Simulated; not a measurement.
Method: DFT PBE, scalar-relativistic, plane waves, PAW. Cutoff 420 eV, Γ-centred meshes of about 0.25 Å⁻¹ or finer for metals and 0.3 Å⁻¹ for insulators (2π included), Gaussian smearing. No spin polarisation.

These are static total energies at zero pressure.

Compare these two cells of Zr3W, each relaxed at this level.

A.

Space group Cmcm (No. 63). a = 7.297 Å, b = 9.758 Å, c = 4.681 Å, α = 90.00°, β = 90.00°, γ = 90.00°
```tsv
atom	site	symmetry	x	y	z
Zr	4c	m2m	0.5000	0.8843	0.7500
Zr	8g	..m	0.2232	0.1235	0.7500
W	4c	m2m	0.5000	0.3668	0.7500
```

B.

Space group Pmm2 (No. 25). a = 3.518 Å, b = 4.785 Å, c = 4.937 Å, α = 90.00°, β = 90.00°, γ = 90.00°
| atom | site | symmetry | x | y | z |
| --- | --- | --- | --- | --- | --- |
| Zr | 1c | mm2 | 0.5000 | 0.0000 | 0.4422 |
| Zr | 1b | mm2 | 0.0000 | 0.5000 | 0.3735 |
| Zr | 1d | mm2 | 0.5000 | 0.5000 | 0.8983 |
| W | 1a | mm2 | 0.0000 | 0.0000 | 0.9660 |

Question: Which would you expect to be lower, and how large is the difference?

Answer: A is lower, by 39 meV/atom. A has space group Cmcm (No. 63), 20.8 Å³/atom and no gap on its mesh; B has space group Pmm2 (No. 25), 20.8 Å³/atom and no gap. Counting all near atoms (those within 1.25 times the shortest distance at each site; a plus sign parts nearer from farther groups; a slash parts the counts of unlike sites), A has Zr 13/14, W 12 and B has Zr 10+2/14, W 10+2. Even the lower one lies +0.15 eV/atom against the reference forms of the elements (uncorrected), so neither is stable at this level. Both come from trial cells of a structure search.

Spin–orbit coupling, which can matter for W, is left out. Trial moments fell under 0.15 μB along the way in Cmcm and Pmm2; another start might hold them. With atoms moved at random, A came back. B had no clear such test and can be a saddle point.

Wall-clock times, where recorded: PBE single point (2 runs, 4 to 8 atoms), 69 s to 1.8 min each on one thread; PBE cell relaxation (2 runs, 4 to 8 atoms), 7.5 to 11 min each on one thread; PBE phonon run, 22 min on 3 threads. They ran on Intel Xeon at 2.5 GHz (Skylake/Cascade Lake). Launch command of the longest: `dft run input.yaml --threads 3 --pin off --max-ram 7680MiB --backend cpu --events-out ev --progress --plain --runs-dir out`. Each time covers all that its run computed. The hosts were shared, so the times are rough. The program was a development build.
